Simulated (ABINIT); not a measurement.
# SiTe (Pm-3m) in ABINIT: further runs, part 2 of 2

ABINIT 10.8.3 (patched build). The steps go on from the part before.

**3. Single point, LDA (cell relaxed)**

Contents of run.abi:

```
# Pseudopotentials
pp_dirpath "./"
pseudos "Si.upf, Te.upf"

# Structure
acell 3*1.0 Angstrom
rprim
     3.5217718400     0.0000000000     0.0000000000
     0.0000000000     3.5217718400     0.0000000000
     0.0000000000     0.0000000000     3.5217718400
ntypat 2
znucl 14 52
natom 2
typat 1 2
xred
     0.0000000000     0.0000000000     0.0000000000
     0.5000000000     0.5000000000     0.5000000000
chkprim 0
chksymtnons 0
tolsym 1.0e-6

# Plane-wave basis
ecut 40.0

# k points
kptopt 1
ngkpt 5 5 5
nshiftk 1
shiftk 0.0 0.0 0.0

# Exchange and correlation
ixc 7

# Bands and occupations
nband 14
occopt 3
tsmear 0.00183747

# SCF cycle
nstep 100
tolvrs 1.0e-10

# Output
iomode 3
prtwf 0
prteig 0
prtebands 0
prtvol 2
prtden 1
prtvha 1
prtvclmb 1
prtpot 1
prtelf 1
```

Potentials or basis: PseudoDojo NC SR LDA v0.4.1 standard.

Command:

```bash
> abinit run.abi > log 2>&1
```

run.abo:

```text
.Version 10.8.3 of ABINIT
 Symmetries : space group Pm -3 m (#221); Bravais cP (primitive cubic)
================================================================================
 Values of the parameters that define the memory need of the present run
     intxc =       0    ionmov =       0      iscf =       7    lmnmax =       6
     lnmax =       6     mgfft =      40  mpssoang =       3    mqgrid =    3001
     natom =       2  nloc_mem =       1    nspden =       1   nspinor =       1
    nsppol =       1      nsym =      48    n1xccc =    2501    ntypat =       2
    occopt =       3   xclevel =       1
       mpw =        3587          nfft =       64000          nkpt =          10
================================================================================
================================================================================

--------------------------------------------------------------------------------
------------- Echo of variables that govern the present computation ------------
--------------------------------------------------------------------------------
 -outvars: echo values of preprocessed input variables --------
            acell      1.8897261259E+00  1.8897261259E+00  1.8897261259E+00 Bohr
              amu      2.80855000E+01  1.27600000E+02
          chkprim           0
      chksymtnons           0
             ecut      4.00000000E+01 Hartree
              ixc           7
         kptrlatt        5    0    0      0    5    0      0    0    5
          kptrlen      3.32759213E+01
            natom           2
            nband          14
            ngfft          40      40      40
             nkpt          10
            nstep         100
             nsym          48
           ntypat           2
           occopt           3
        prtebands           0
           prteig           0
           prtelf           1
           prtpot           1
         prtvclmb           1
           prtvha           1
           prtvol           2
            prtwf           0
            rprim      3.5217718400E+00  0.0000000000E+00  0.0000000000E+00
[... 200 lines left out ...]
 kpt#   3, nband= 14, wtk=  0.04800, kpt=  0.4000  0.0000  0.0000 (reduced coord)
  -1.10296   -1.10230   -1.10225   -1.10225   -1.10206   -0.20728   -0.07140    0.23824
   0.23824    0.24051    0.31861    0.33952    0.33952    0.42492
      occupation numbers for kpt#   3
   2.00000    2.00000    2.00000    2.00000    2.00000    2.00000    2.00000    2.00000
[... 28 lines left out ...]
      occupation numbers for kpt#   8
   2.00000    2.00000    2.00000    2.00000    2.00000    2.00000    2.00000    2.00000
   2.00000    2.00000    0.26999    0.00000    0.00000    0.00000
 kpt#   9, nband= 14, wtk=  0.19200, kpt=  0.4000  0.4000  0.2000 (reduced coord)
  -1.10244   -1.10236   -1.10231   -1.10231   -1.10194   -0.14891   -0.00853    0.05559
   0.10934    0.18980    0.27015    0.31856    0.36554    0.56908
      occupation numbers for kpt#   9
   2.00000    2.00000    2.00000    2.00000    2.00000    2.00000    2.00000    2.00000
   2.00000    2.00000    0.11134    0.00000    0.00000    0.00000
 kpt#  10, nband= 14, wtk=  0.06400, kpt=  0.4000  0.4000  0.4000 (reduced coord)
  -1.10243   -1.10243   -1.10243   -1.10193   -1.10193   -0.12170    0.02731    0.10244
   0.10244    0.11670    0.20959    0.20959    0.26865    0.70101
      occupation numbers for kpt#  10
   2.00000    2.00000    2.00000    2.00000    2.00000    2.00000    2.00000    2.00000
   2.00000    2.00000    2.00000    2.00000    0.23559    0.00000
 Total charge density [el/Bohr^3]
)     Maximum=    1.5790E+00  at reduced coord.    0.5000    0.5500    0.6000
)Next maximum=    1.5790E+00  at reduced coord.    0.5500    0.5000    0.6000
)     Minimum=    1.0478E-04  at reduced coord.    0.5000    0.5000    0.5000
)Next minimum=    1.8330E-03  at reduced coord.    0.0000    0.0000    0.0000
   Integrated=    2.0000E+01

--- !EnergyTerms
iteration_state     : {dtset: 1, }
comment             : Components of total free energy in Hartree
kinetic             :  5.83083031213639E+01
hartree             :  2.64213144790046E+01
xc                  : -2.58018345568119E+01
Ewald energy        : -6.56926003104426E+01
psp_core            :  2.90569149653521E+00
local_psp           : -7.67617637611995E+01
non_local_psp       : -2.82340909951267E+01
internal            : -1.08854980526677E+02
'-kT*entropy'       : -6.55761161649624E-04
total_energy        : -1.08855636287839E+02
total_energy_eV     : -2.96211276408040E+03
band_energy         : -1.04779356860813E+01
...

 Cartesian components of stress tensor (hartree/bohr^3)
  sigma(1 1)=  5.35681043E-07  sigma(3 2)=  0.00000000E+00
  sigma(2 2)=  5.35681043E-07  sigma(3 1)=  0.00000000E+00
  sigma(3 3)=  5.35681043E-07  sigma(2 1)=  0.00000000E+00

-Cartesian components of stress tensor (GPa)         [Pressure= -1.5760E-02 GPa]
- sigma(1 1)=  1.57602804E-02  sigma(3 2)=  0.00000000E+00
- sigma(2 2)=  1.57602804E-02  sigma(3 1)=  0.00000000E+00
- sigma(3 3)=  1.57602804E-02  sigma(2 1)=  0.00000000E+00

== END DATASET(S) ==============================================================
================================================================================

 -outvars: echo values of variables after computation  --------
            acell      1.8897261259E+00  1.8897261259E+00  1.8897261259E+00 Bohr
           etotal     -1.0885563629E+02
            fcart     -0.0000000000E+00 -0.0000000000E+00 -0.0000000000E+00
                      -0.0000000000E+00 -0.0000000000E+00 -0.0000000000E+00
            rprim      3.5217718400E+00  0.0000000000E+00  0.0000000000E+00
                       0.0000000000E+00  3.5217718400E+00  0.0000000000E+00
                       0.0000000000E+00  0.0000000000E+00  3.5217718400E+00
           strten      5.3568104270E-07  5.3568104271E-07  5.3568104271E-07
                       0.0000000000E+00  0.0000000000E+00  0.0000000000E+00
           xangst      0.0000000000E+00  0.0000000000E+00  0.0000000000E+00
                       1.7608859200E+00  1.7608859200E+00  1.7608859200E+00
             xred      0.0000000000E+00  0.0000000000E+00  0.0000000000E+00
                       5.0000000000E-01  5.0000000000E-01  5.0000000000E-01
 Calculation completed.
```

Hardware: 1 thread of AMD EPYC 7R43 (Zen 3), shared host.

Results:

| Quantity | Value |
| --- | --- |
| Free energy | -2962.1128 eV |
| Pressure | 0.0 GPa |
| Band gap on the k mesh | none (metal or under the smearing width) |
| Valence electrons inside the program's atomic spheres | Si 1.55; Te 11.91 |

Levels at points of the mesh, in eV from the Fermi level:
| k point | band 7 | band 8 | band 9 | band 10 | band 11 | band 12 | band 13 | band 14 |
| --- | --- | --- | --- | --- | --- | --- | --- | --- |
| (0.00, 0.00, 0.00) | -4.75 | -2.35 | -2.35 | -2.35 | 2.57 | 2.57 | 5.79 | 5.79 |
